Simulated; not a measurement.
Theory: DFT PBE, scalar-relativistic, plane waves, PAW. Cutoff 420 eV, Γ-centred meshes of about 0.25 Å⁻¹ or finer for metals and 0.3 Å⁻¹ for insulators (2π included), Gaussian smearing. No spin polarisation.

These are static total energies at zero pressure.

Two relaxed structures of Be₇S:

A.

```
CELL_PARAMETERS angstrom
2.20909 -2.47456 0.00000
2.20909 2.47456 0.00000
0.00000 0.00000 7.00685
ATOMIC_POSITIONS crystal
Be 0.76192 0.23808 0.50000
Be 0.23808 0.76192 0.50000
Be 0.74352 0.74352 0.29809
Be 0.74352 0.74352 0.70191
Be 0.25648 0.25648 0.70191
Be 0.25648 0.25648 0.29809
Be 0.50000 0.50000 0.00000
S 0.00000 0.00000 0.00000
```

B.

```
CELL_PARAMETERS angstrom
3.72569 0.00000 0.00000
-1.86285 3.22654 0.00000
0.00000 0.00000 6.76570
ATOMIC_POSITIONS crystal
Be 0.00286 0.33551 0.35923
Be 0.66449 0.99714 0.64077
Be 0.00286 0.66735 0.64077
Be 0.66449 0.66735 0.35923
Be 0.33265 0.99714 0.35923
Be 0.33265 0.33551 0.64077
Be 0.33333 0.66667 0.00000
S 0.00000 0.00000 0.00000
```

Question: Which form is favoured at zero pressure, and by what margin per atom?

Answer: They are level within the accuracy (6 meV/atom apart, with B the lower in these runs). A has space group Cmmm (No. 65), 9.6 Å³/atom and no gap on its mesh; B has space group P312 (No. 149), 10.2 Å³/atom and no gap. Counting Be atoms around S (those within 1.25 times the shortest such distance or 1.15 times the sum of covalent radii), A has S 8 and B has S 3. Even the lower one lies +0.15 eV/atom against the reference forms of the elements (uncorrected), so neither is stable at this level. In A, around Be on a site of symmetry m2m lie 10 Be at 2.16–2.21 Å, 1 Be at 2.36 Å and 1 Be at 2.59 Å; Be on a site of symmetry m is surrounded by 9 Be at 2.15–2.48 Å, 1 S at 2.38 Å and 1 Be at 2.83 Å; S has 2 Be at 2.21 Å and 6 Be at 2.38–2.47 Å; 1 more site not described. In B, Be on a site of symmetry 1 is surrounded by 9 Be at 2.13–2.28 Å, 1 Be at 2.73 Å and 1 S at 2.73 Å; Be on a site of symmetry 32 is surrounded by 3 S at 2.15 Å and 6 Be at 2.73 Å; S is surrounded by 3 Be at 2.15 Å and 6 Be at 2.73 Å. Both come from trial cells of a structure search, whose lowest cell (Amm2, 9.8 Å³/atom) lies 20 meV/atom below the lower of the two.

The k mesh leaves some 4 meV/atom of noise in the energy of each metallic cell. With atoms moved at random, A (by 26 meV/atom) fell into a lower structure. B had no clear such test and can be a saddle point. Some candidate types were left out of the draw beforehand, so a known form may be missing.

The near-degeneracy of A and B conceals quite different bonding. In B, sulfur lies in a flat BeS honeycomb sheet between close-packed double layers of beryllium, with three Be–S contacts of 2.15 Å, close to a normal bond. In A it sits within the beryllium framework and has more neighbours, but at longer and mostly weak distances, so the counts of 8 and 3 don't measure bond strength.

Beryllium sulfide itself is a strongly exothermic, tetrahedrally bonded semiconductor. The positive formation energy therefore suggests that neither arrangement gains enough Be–S bonding to repay the disruption of metallic beryllium. Sulfur can take up only a small part of the valence electrons, and the rest stay in Be–Be states, which fits the absence of a gap. Separation into BeS and beryllium should be favoured by considerably more than the comparison with the elements indicates. The smaller volume of A means that compression would probably favour it over B, though not necessarily over other structures or the separated phases.

Time and hardware: 3 of the runs behind this (PBE cell relaxation; inputs of 8 atoms) needed 31 s to 1.7 min of wall time each, on one thread of AMD EPYC 7R43 (Zen 3). Launch command: `dft run input.yaml --threads 1 --pin off --max-ram 2560MiB --backend cpu --events-out ev --progress --plain --runs-dir out`. The hosts were shared with other jobs. The program was a development build.
